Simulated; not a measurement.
# LuAs: what a change of element does

Level of theory: DFT, PBE, scalar-relativistic, spin polarisation where moments were expected; plane waves to 420 eV with PAW datasets, Gaussian smearing of 0.05 eV.

LuAs was relaxed to zero pressure in the WC-type structure, built from a prototype.

The structure is hexagonal, space group P-6m2 (No. 187). Conventional cell: a = 3.936 Å, b = 3.936 Å, c = 3.585 Å, α = 90.00°, β = 90.00°, γ = 120.00°. Lu (site symmetry -6m2) is surrounded by 6 As at 2.89 Å. As (site symmetry -6m2) is surrounded by 6 Lu at 2.89 Å. Neighbours are those within 15 % of a site's shortest distance, so a longer bond may be listed from one end only.

Results for LuAs: a (Å) 3.936, c (Å) 3.585, V (Å³/atom) 24.05, shortest unlike bond (Å) 2.89, gap (eV) semimetal (overlap 0.2), B0 (GPa) 73, E_f (eV/atom) -1.12.

Q: All As is replaced by P and the cell relaxed again in the same space group. What comes out?

A: LuP: a (Å) 3.819, c (Å) 3.476, V (Å³/atom) 21.95, shortest unlike bond (Å) 2.81, gap (eV) semimetal (overlap 0.3), B0 (GPa) 83, E_f (eV/atom) -1.23.

The volume changes by −8.7 %, or −3.0 % in mean length, and the shortest unlike bond by -0.08 Å. The bulk modulus goes from 73.3 to 83.1 GPa, as V^−1.4: with like bonding the larger cell is the softer. The formation energy moves by -0.11 eV/atom, so LuP is the more strongly bound against its own elements. For As, P the 3 valence electrons of Lu just fill the anion's shell; these members are semimetals at this level, the bands touching or overlapping.

Whether LuAs and LuP form in this structure isn't claimed. The heavy elements are treated without spin–orbit coupling. Semimetal marks a closed-shell electron count whose filled and empty bands touch or overlap (in eV, over the k-mesh); semilocal functionals overstate such overlaps, so the smaller ones may in fact be gaps. E_f is the formation energy from the elements run alike, at 0 K, without zero-point energy or dispersion between the molecules, chains or layers of the solid elements; it is good to about 0.01 eV/atom as a calculation.

All runs used the PAW datasets of the set soft_2.

Wall-clock times with 2 atoms in the input, where recorded: PBE fixed-volume relaxation (14 runs), 15 to 26 s each; PBE single point (2 runs), 20 to 25 s each. They ran on 2 threads of Arm Neoverse V2. Launch command: `dft run input.yaml --threads 2 --pin off --max-ram 2662MiB --backend cpu --events-out ev --progress --plain --runs-dir out`. This isn't a like-for-like benchmark. The hosts were shared, so the times are rough. The program was a development build.
